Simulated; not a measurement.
Level of theory: DFT PBE, scalar-relativistic, plane waves, PAW. Settings: cutoff 420 eV, Γ-centred meshes spaced at most about 0.3 Å⁻¹, and about 0.25 Å⁻¹ or finer for metals (2π included), Gaussian smearing. No spin polarisation.

These are static total energies at zero pressure.

Compare these two cells of TiNbTe3, each relaxed at this level.

A.

Space group R-3:H (No. 148). a = 6.908 Å, b = 6.908 Å, c = 18.770 Å, α = 90.00°, β = 90.00°, γ = 120.00°
```
atom  site  symmetry       x       y       z
  Ti    6c        3.  0.6667  0.3333  0.0085
  Nb    6c        3.  0.6667  0.3333  0.1609
  Te   18f         1  0.6490  0.9947  0.2511
```

B.

Space group P-31m (No. 162). a = 6.879 Å, b = 6.879 Å, c = 6.129 Å, α = 90.00°, β = 90.00°, γ = 120.00°
```csv
atom,site,symmetry,x,y,z
Ti,2d,3.2,0.6667,0.3333,0.5000
Nb,2c,3.2,0.6667,0.3333,0.0000
Te,6k,..m,0.0000,0.6939,0.7462
```

Question: Which form is favoured at zero pressure, and by what margin per atom?

Answer: A is lower, by 8 meV/atom. A has Ti and Nb ordered on corundum sites, space group R-3 (No. 148), 25.9 Å³/atom and no gap on its mesh; B has space group P-31m (No. 162), 25.1 Å³/atom and no gap. In A, Ti is surrounded by 6 Te at 2.78–2.80 Å and 1 Nb at 2.86 Å; Nb has 6 Te at 2.82–2.84 Å and 1 Ti at 2.86 Å; Te has 2 Ti at 2.78–2.80 Å and 2 Nb at 2.82–2.84 Å. In B, around Ti lie 6 Te at 2.83 Å and 2 Nb at 3.06 Å; around Nb lie 6 Te at 2.85 Å and 2 Ti at 3.06 Å; around Te lie 2 Ti at 2.83 Å and 2 Nb at 2.85 Å. Both come from invented guesses. The lowest form computed isn't among them: it has space group P2_1/m (No. 11), 24.9 Å³/atom and lies 72 meV/atom below the best shown.

For metals, differences of a few meV/atom aren't resolved. These runs have no spin–orbit coupling, which can matter for Te. Cells relaxed within their symmetry can be saddle points. Some types were kept out of the candidates beforehand, so the set may lack a known form.
